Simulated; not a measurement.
## Be started in the widest void in zincblende ZnO, 65 atoms, charge +2

All numbers below come from DFT, PBEsol, PAW, plane waves.

Command:

```sh
dft run in.yaml --threads 8 --pin off --max-ram 118750MiB --runs-dir r --events-out ev --progress --plain --backend cuda --devices 0,
```

The input less its lattice and atoms:

```yaml
crystal:
  symmetry: { detect: false }
kpoints:
  mp_grid: { grid: [1, 1, 1], shift: [0.25, 0.25, 0.25] }
hamiltonian:
  xc: pbesol
total_charge: 2
scf:
  occupations: { method: fermi_dirac, width: 0.01 }
relax:
  f_tol: 0.03
  max_steps: 80
  escape_saddle: false
  adjacent_minimum: "off"
output:
  forces: true
  eigenvalues: true
  populations: true
  charged_corrections: { epsilon: 8.5 }
```

Start:

```xyz
65
Lattice="9.0973 0.0000 0.0000 0.0000 9.0973 0.0000 0.0000 0.0000 9.0973" Properties=species:S:1:pos:R:3 pbc="T T T"
Zn    0.0217    9.0768    0.0061
Zn    9.0897    0.0135    4.5166
Zn    0.0172    4.5259    9.0793
Zn    9.0841    4.5557    4.5506
Zn    4.5578    0.0241    9.0610
Zn    4.5454    0.0073    4.5390
Zn    4.5551    4.5676    9.0802
Zn    4.5572    4.5421    4.5191
Zn    2.2790    2.2723    0.0209
Zn    2.3066    2.2621    4.5084
Zn    2.2925    6.8583    0.0247
Zn    2.3115    6.8318    4.5378
Zn    6.8320    2.3132    9.0747
Zn    6.8433    2.2823    4.5344
Zn    6.8064    6.8079    0.0392
Zn    6.8110    6.8383    4.5519
Zn    2.2767    9.0778    2.2796
Zn    2.3121    0.0075    6.8236
Zn    2.2738    4.5579    2.2507
Zn    2.2811    4.5808    6.8228
Zn    6.8397    9.0742    2.2702
Zn    6.8418    0.0067    6.8385
Zn    6.7968    4.5336    2.2724
Zn    6.8333    4.5789    6.7983
Zn    0.0264    2.3034    2.2727
Zn    0.0145    2.2749    6.8183
Zn    9.0754    6.8052    2.2359
Zn    0.0047    6.7874    6.8114
Zn    4.5852    2.2767    2.2819
Zn    4.5639    2.2724    6.8045
Zn    4.5384    6.8241    2.2823
Zn    4.5449    6.7965    6.8290
O     1.1318    1.1304    1.1179
O     1.1405    1.1543    5.7110
O     1.1215    5.7052    1.1382
O     1.1425    5.6202    5.6808
O     5.6756    1.1279    1.1389
O     5.7042    1.0996    5.6735
O     5.6709    5.6887    1.1597
O     5.7100    5.6490    5.6823
O     3.4322    3.4412    1.1268
O     3.3707    3.4108    5.6936
O     3.4178    7.9744    1.1415
O     3.3887    7.9560    5.6949
O     7.9626    3.4320    1.1397
O     7.9697    3.3937    5.6984
O     7.9769    7.9492    1.1386
O     7.9776    7.9528    5.7054
O     3.4024    1.1785    3.4383
O     3.4391    1.1475    7.9350
O     3.4398    5.6828    3.4133
O     3.4074    5.6718    7.9537
O     7.9484    1.1559    3.4534
O     7.9734    1.1131    7.9496
O     7.9646    5.6646    3.4397
O     7.9582    5.6585    7.9547
O     1.1437    3.4249    3.3951
O     1.1238    3.4033    7.9895
O     1.1247    7.9281    3.3737
O     1.1435    7.9435    7.9388
O     5.6855    3.3998    3.4237
O     5.7035    3.4310    7.9346
O     5.6799    7.9563    3.4171
O     5.6530    7.9292    7.9262
Be    4.5390    4.5373    6.8506
```

Steps:

| step | energy less the first (eV) | largest force component (eV/Å) |
| --- | --- | --- |
| start | 0.000 | 2.913 |
| 1 | -2.000 | 1.972 |
| 2 | -3.783 | 0.248 |
| 3 | -3.853 | 0.046 |
| 4 | -3.854 | 0.026 |

A structure on the way, about -3.78 eV from the start:

```xyz
65
Lattice="9.0973 0.0000 0.0000 0.0000 9.0973 0.0000 0.0000 0.0000 9.0973" Properties=species:S:1:pos:R:3 pbc="T T T"
Zn    0.0113    9.0925    9.0956
Zn    0.0027    0.0030    4.5358
Zn    0.0106    4.5393    0.0115
Zn    9.0924    4.5505    4.5226
Zn    4.5615    0.0095    0.0063
Zn    4.5514    0.0019    4.5224
Zn    4.5519    4.5536    0.1893
Zn    4.5518    4.5442    4.3506
Zn    2.2658    2.2557    0.0244
Zn    2.3115    2.2976    4.5611
Zn    2.2980    6.8197    9.0901
Zn    2.2661    6.8394    4.5286
Zn    6.8059    2.3179    9.0568
Zn    6.8548    2.2589    4.5317
Zn    6.8370    6.8320    0.0266
Zn    6.7962    6.8073    4.5737
Zn    2.2727    9.0875    2.2782
Zn    2.2637    0.0036    6.8185
Zn    2.2500    4.5476    2.2660
Zn    2.0850    4.5533    6.8276
Zn    6.8371    9.0925    2.2697
Zn    6.8619    0.0007    6.8291
Zn    6.8406    4.5423    2.2764
Zn    7.0215    4.5700    6.7992
Zn    0.0123    2.2828    2.2722
Zn    0.0142    2.2511    6.8178
Zn    9.0895    6.8113    2.2626
Zn    0.0056    6.8357    6.8184
Zn    4.5662    2.2431    2.2732
Zn    4.5611    2.0791    6.8083
Zn    4.5455    6.8471    2.2775
Zn    4.5449    7.0037    6.8207
O     1.1354    1.1267    1.1389
O     1.1599    1.1551    5.6823
O     1.1509    5.6932    1.1168
O     1.1221    5.6849    5.6616
O     5.7001    1.1533    1.1119
O     5.7109    1.1066    5.6649
O     5.6971    5.7012    1.1622
O     5.5288    5.5151    5.8364
O     3.4084    3.3992    1.1541
O     3.5615    3.5630    5.8422
O     3.4184    7.9543    1.1195
O     3.3955    7.9695    5.6703
O     7.9445    3.4134    1.1194
O     7.9806    3.3894    5.6765
O     7.9716    7.9598    1.1374
O     7.9507    7.9380    5.6847
O     3.4077    1.1598    3.4285
O     3.4046    1.1247    7.9679
O     3.3998    5.6976    3.3923
O     3.5745    5.5162    7.7976
O     7.9656    1.1366    3.4075
O     7.9516    1.1521    7.9644
O     7.9350    5.6833    3.4340
O     7.9787    5.6956    7.9791
O     1.1553    3.4116    3.4247
O     1.1287    3.3919    7.9800
O     1.1268    7.9479    3.3965
O     1.1610    7.9366    7.9543
O     5.7040    3.3850    3.4011
O     5.5357    3.5718    7.7928
O     5.6890    7.9441    3.4254
O     5.7011    7.9629    7.9670
Be    4.5487    4.5342    6.8321
```

End:

```xyz
65
Lattice="9.0973 0.0000 0.0000 0.0000 9.0973 0.0000 0.0000 0.0000 9.0973" Properties=species:S:1:pos:R:3 pbc="T T T"
Zn    0.0054    9.0960    0.0070
Zn    0.0058    0.0001    4.5364
Zn    0.0045    4.5466    0.0326
Zn    0.0055    4.5462    4.5112
Zn    4.5521    9.0962    0.0322
Zn    4.5518    9.0969    4.5110
Zn    4.5540    4.5465    0.2096
Zn    4.5544    4.5484    4.3359
Zn    2.2649    2.2590    0.0112
Zn    2.3007    2.2952    4.5685
Zn    2.2901    6.8100    9.0842
Zn    2.2648    6.8356    4.5312
Zn    6.8161    2.2843    9.0819
Zn    6.8416    2.2585    4.5322
Zn    6.8423    6.8365    0.0129
Zn    6.8130    6.8083    4.5587
Zn    2.2694    0.0007    2.2739
Zn    2.2441    9.0966    6.8192
Zn    2.2440    4.5459    2.2729
Zn    2.0680    4.5498    6.8235
Zn    6.8367    9.0965    2.2721
Zn    6.8624    9.0949    6.8198
Zn    6.8624    4.5459    2.2729
Zn    7.0390    4.5476    6.8202
Zn    0.0065    2.2633    2.2733
Zn    0.0058    2.2377    6.8194
Zn    0.0041    6.8309    2.2725
Zn    0.0050    6.8565    6.8194
Zn    4.5521    2.2375    2.2727
Zn    4.5560    2.0619    6.8223
Zn    4.5526    6.8563    2.2722
Zn    4.5520    7.0324    6.8210
O     1.1364    1.1304    1.1376
O     1.1609    1.1546    5.6731
O     1.1597    5.6905    1.1156
O     1.1084    5.7085    5.6555
O     5.6968    1.1548    1.1140
O     5.7150    1.1014    5.6557
O     5.7168    5.7101    1.1678
O     5.5295    5.5231    5.8399
O     3.3890    3.3828    1.1662
O     3.5727    3.5667    5.8397
O     3.4073    7.9394    1.1155
O     3.3890    7.9896    5.6560
O     7.9446    3.4011    1.1150
O     7.9961    3.3830    5.6565
O     7.9689    7.9633    1.1390
O     7.9447    7.9381    5.6738
O     3.4057    1.1556    3.4289
O     3.3883    1.1022    7.9813
O     3.3887    5.7083    3.3753
O     3.5734    5.5228    7.7965
O     7.9679    1.1304    3.4034
O     7.9452    1.1534    7.9634
O     7.9442    5.6908    3.4285
O     7.9973    5.7107    7.9835
O     1.1607    3.3999    3.4285
O     1.1076    3.3825    7.9819
O     1.1359    7.9620    3.4033
O     1.1606    7.9383    7.9639
O     5.7144    3.3819    3.3759
O     5.5298    3.5667    7.7960
O     5.6968    7.9394    3.4275
O     5.7159    7.9909    7.9835
Be    4.5550    4.5485    6.8237
```

Self-consistency was reached.

Time: 5.3 s of wall time on one NVIDIA GB300 with 8 processor threads, on a host shared with other runs; peak host memory 1.9 GiB.

(1) How much energy did the relaxation gain, and which atom moved most?

Results:

(1) 3.85 eV in 4 steps, from a start with small random displacements (neighbours that lie too close to an added atom are first pushed off); atom 42 (O) moved 0.29 Å, the median atom 0.05 Å (drift of the whole cell removed).
